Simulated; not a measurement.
KH as a honeycomb monolayer, relaxed with r2SCAN. The sheet's in-plane cell has a = 4.477 Å, b = 4.477 Å (γ = 120.0°), and its outermost atoms lie 0.00 Å apart along the normal. K is surrounded by 3 H at 2.59 Å; H is surrounded by 3 K at 2.59 Å.

5 runs of the program on this cell differ in the functional (and in the settings that go with it). Levels are in eV from each run's valence top; v1 is the last filled band, c1 the first empty one.

Run A, mean stress -0.5 N/m (compression positive):
```
point      v4      v3      v2     v1    c1    c2
    Γ  -13.06  -12.85  -12.85  -1.08  3.05  3.44
    M  -13.05  -12.96  -12.87  -0.11  3.70  4.61
    K  -13.05  -12.93  -12.91   0.00  4.30  5.02
```

Run B, mean stress 0.0 N/m (compression positive):
```
point      v4      v3      v2     v1    c1    c2
    Γ  -13.49  -13.23  -13.23  -0.95  3.57  3.91
    M  -13.48  -13.34  -13.25  -0.09  4.50  5.27
    K  -13.48  -13.31  -13.29   0.00  5.04  5.88
```

Run C, mean stress 0.0 N/m (compression positive):
```
point      v4      v3      v2     v1    c1    c2
    Γ  -13.08  -12.85  -12.85  -0.99  3.00  3.32
    M  -13.07  -12.96  -12.87  -0.10  3.94  4.71
    K  -13.07  -12.93  -12.91   0.00  4.58  5.10
```

Run D, mean stress -0.1 N/m (compression positive):
```
point      v4      v3      v2     v1    c1    c2
    Γ  -14.03  -13.81  -13.81  -1.05  4.43  4.71
    M  -14.02  -13.92  -13.83  -0.10  5.62  6.36
    K  -14.01  -13.90  -13.87   0.00  6.27  6.82
```

Run E, mean stress -0.1 N/m (compression positive):
```
point      v4      v3      v2     v1    c1    c2
    Γ  -14.01  -13.79  -13.79  -1.03  3.78  4.10
    M  -14.00  -13.90  -13.81  -0.10  4.88  5.65
    K  -13.99  -13.88  -13.84   0.00  5.53  6.09
```

Q: Match the runs to LDA, PBE, r2SCAN, HSE06, PBE0.

A: A is LDA, B is r2SCAN, C is PBE, D is PBE0, E is HSE06. In order of the gap: PBE 3.00, LDA 3.05, r2SCAN 3.57, HSE06 3.78, PBE0 4.43 eV.

(Calculated; spin-unpolarised; the phase may be known or hypothetical.)

The program warns that its thresholds are loose for a hybrid's stress.

The meshes of the hybrids are coarse, so their gaps aren't converged to the digits shown.

Wall time of the runs with 2 atoms in the input: LDA single point, 2 s on 2 threads; PBE band structure, 3 s on 2 threads; r2SCAN single point, 5.9 s on 2 threads; r2SCAN relaxation, 7 s on one NVIDIA H100 GPU, with 2 threads; HSE06 single point, 19 s on one NVIDIA H100 GPU, with 2 threads; PBE0 single point, 26 s on one NVIDIA H100 GPU, with 2 threads; PBE relaxation, 32 s on one NVIDIA H100 GPU, with 2 threads. They ran on 2 threads of AMD EPYC 7R13 (Zen 3), plus one NVIDIA H100 GPU for 4 of the runs. The times give a sense of scale, and aren't a controlled comparison. The hosts were shared, so the times are rough. The program was a development build.
